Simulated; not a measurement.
## Structure search for Li3Dy

Theory: DFT PBE, scalar-relativistic, plane waves, PAW, and for the lanthanide a 4f-in-core norm-conserving potential. All cells share a 630 eV cutoff and Γ-centred k meshes spaced at most about 0.3 Å⁻¹ (about 0.25 or finer for metals, 2π included). No spin polarisation.

Formation energies are uncorrected and refer to the elements' standard structures at the same level.

All energies are static (0 K, no zero-point motion). Only the structures computed here compete, so a lower one can exist.

Invented guesses were relaxed alike, and ends that match in structure were merged. ΔE counts from the first row. Coordination counts all near atoms (those within 1.25 times the shortest distance at each site; a plus sign parts nearer from farther groups; a slash parts the counts of unlike sites). The ends were matched against large subsets of the Crystallography Open Database and the Materials Project, so a missing match doesn't prove that a structure is unreported.

| # | reached from | type and space group | atoms | Å³/atom | coordination | ΔE (meV/atom) | gap on mesh (eV) | in databases |
| --- | --- | --- | --- | --- | --- | --- | --- | --- |
| 1 | Al3Cu type (P4/mmm) | P4/mmm (No. 123) | 4 | 22.6 | Li 8+4/4+9, Dy 12+2 | 0 | 0.00 | no match |
| 2 | Fe3Co type (P4/mmm) | P4/mmm (No. 123) | 4 | 23.8 | Li 10+4, Dy 10+4 | 75 | 0.00 | no match |
| 3 | GdMg3 type (Fm-3m) | BiF3 (D0_3), Fm-3m (No. 225) | 4 | 23.1 | Li 8+6, Dy 8+6 | 119 | 0.00 | no match |
| 4 | ScPt3 type (Pm-3m) | Cu3Au (L1_2), Pm-3m (No. 221) | 4 | 24.3 | Li 12, Dy 12 | 160 | 0.00 | no match |
| 5 | random cell | P4/mmm (No. 123) | 4 | 25.5 | Li 6, Dy 6 | 358 | 0.00 | no match |
| 6 | random cell | ReO3, Pm-3m (No. 221) | 4 | 65.7 | Li 2, Dy 6 | 1255 | 0.00 | no match |

The lowest: Space group P4/mmm (No. 123), tetragonal, a = 3.437 Å, c = 7.655 Å. Around Li on a site of symmetry 4/mmm lie 8 Li at 2.91 Å, 4 Li at 3.44 Å and 2 Dy at 3.83 Å; around Li on a site of symmetry 4mm lie 4 Li at 2.91 Å, 1 Li at 3.20 Å, 4 Dy at 3.30 Å and 4 Li at 3.44 Å; around Dy lie 8 Li at 3.30 Å, 4 Dy at 3.44 Å and 2 Li at 3.83 Å. Its energy over the elements is +0.11 eV/atom. A positive value: parting into the elements would lower its energy. An observed structure of this formula, if there is one, may be missing.

```xyz
4
Lattice="3.4366 0.0000 0.0000 0.0000 3.4366 0.0000 0.0000 0.0000 7.6545" Properties=species:S:1:pos:R:3 pbc="T T T"
Li    0.0000    0.0000    3.8273
Li    1.7183    1.7183    2.2268
Li    1.7183    1.7183    5.4277
Dy    0.0000    0.0000    0.0000
```

The second: Space group P4/mmm (No. 123), tetragonal, a = 5.380 Å, c = 3.289 Å. Li on a site of symmetry 4/mmm is surrounded by 10 Li at 3.15–3.29 Å and 4 Dy at 3.80 Å; Li on a site of symmetry mmm has 4 Dy at 3.15 Å, 6 Li at 3.15–3.29 Å and 4 Li at 3.80 Å; around Dy lie 8 Li at 3.15 Å, 2 Dy at 3.29 Å and 4 Li at 3.80 Å. Counting all near atoms, the first has Li 8+4/4+9, Dy 12+2 and the second has Li 10+4, Dy 10+4. Shaken at random and relaxed again, row 5 falls into row 1, 0.36 eV/atom lower, so it is a saddle point or a shallow minimum. Cells without such a test can be saddle points.

```cif
data_structure
_symmetry_space_group_name_H-M 'P4/mmm'
_symmetry_Int_Tables_number 123
_cell_length_a 5.3804
_cell_length_b 5.3804
_cell_length_c 3.2888
_cell_angle_alpha 90.000
_cell_angle_beta 90.000
_cell_angle_gamma 90.000
_cell_volume 95.21
loop_
_atom_site_label
_atom_site_type_symbol
_atom_site_symmetry_multiplicity
_atom_site_Wyckoff_symbol
_atom_site_fract_x
_atom_site_fract_y
_atom_site_fract_z
_atom_site_occupancy
Li1 Li 1 c 0.50000 0.50000 0.00000 1
Li2 Li 2 e 0.50000 0.00000 0.50000 1
Dy1 Dy 1 a 0.00000 0.00000 0.00000 1
```

Some structure types and database cells were kept out of the candidates from the start, so a known form may be missing.

The lanthanide is trivalent by construction, without f bands, f moments or other valences. The reference runs of the other elements, and any phases without the lanthanide, used 420 eV, which shifts energies against them by under 10 meV/atom. The lanthanide's reference is the lowest of its hcp, dhcp and fcc cells.
